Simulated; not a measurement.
Energy, volume and coordination in As₂Se

Theory: DFT PBE, scalar-relativistic, plane waves, PAW. All cells share a 420 eV cutoff and Γ-centred k meshes spaced at most about 0.3 Å⁻¹ (about 0.25 or finer for metals, 2π included). No spin polarisation.

Temperature and zero-point effects are left out. Rows are sorted by volume; energies count from the lowest form computed. Coordination counts Se atoms around As (those within 1.25 times the shortest such distance or 1.15 times the sum of covalent radii; a plus sign parts nearer from farther groups; the shortest distance is added where it is long for a bond; a slash parts the counts of unlike sites). The table shows 7 of 10 forms computed.

| row | form | source | atoms | coordination | V (Å³/atom) | gap on mesh (eV) | ΔE (meV/atom) |
| --- | --- | --- | --- | --- | --- | --- | --- |
| 1 | P6/mmm | invented | 3 | As 6 from 3.1 Å | 20.4 | 0 | 485 |
| 2 | I4_1/amd | Materials Project | 6 | As 2 | 22.1 | 0 | ? |
| 3 | C2/m | invented | 3 | As 2+1 | 22.1 | 0 | 137 |
| 4 | I4/mmm | invented | 3 | As 1 | 22.4 | 0 | 427 |
| 5 | P-4m2 | invented | 3 | As 2 | 23.1 | 0 | 344 |
| 6 | P-3m1 | invented | 9 | As 3 from 3.7 Å/3 from 4.9 Å/6 | 24.1 | 0 | 0 |
| 7 | Pmmn | invented | 6 | As 1 | 30.2 | 0 | 37 |

The cell of row 2:

```cif
data_structure
_symmetry_space_group_name_H-M 'P 1'
_symmetry_Int_Tables_number 1
_cell_length_a 5.6581
_cell_length_b 5.6581
_cell_length_c 5.6581
_cell_angle_alpha 102.620
_cell_angle_beta 102.620
_cell_angle_gamma 124.267
_cell_volume 132.34
loop_
_atom_site_label
_atom_site_type_symbol
_atom_site_fract_x
_atom_site_fract_y
_atom_site_fract_z
_atom_site_occupancy
As1 As 0.87500 0.12500 0.75000 1
As2 As 0.37500 0.12500 0.25000 1
As3 As 0.87500 0.62500 0.75000 1
As4 As 0.87500 0.12500 0.25000 1
Se1 Se 0.50000 0.50000 0.00000 1
Se2 Se 0.25000 0.75000 0.50000 1
```

Question: Estimate the missing energy, and say where the row ranks.

Answer: 134 meV/atom, which puts it above row 7 and level, within the accuracy, with row 3. Counting Se atoms around As, row 2 has As 2 and the lowest form (row 6) has As 3 from 3.7 Å/3 from 4.9 Å/6. The lowest form (row 6) holds As–As nets (shortest 2.55 Å); in row 2 the shortest As–As distance is 2.83 Å, near bonding range too.

The lowest form is an invented cell; the lowest one relaxed from a database has space group I4_1/amd (No. 141) and lies 134 meV/atom higher.

For metals, differences of a few meV/atom aren't resolved. Weakly bound directions are ill-defined at this level, which has no dispersion term (P-3m1, Pmmn), and this can change margins and order among such cells. Cells relaxed within their symmetry can be saddle points. Some candidate types were left out of the draw beforehand, so a known form may be missing.
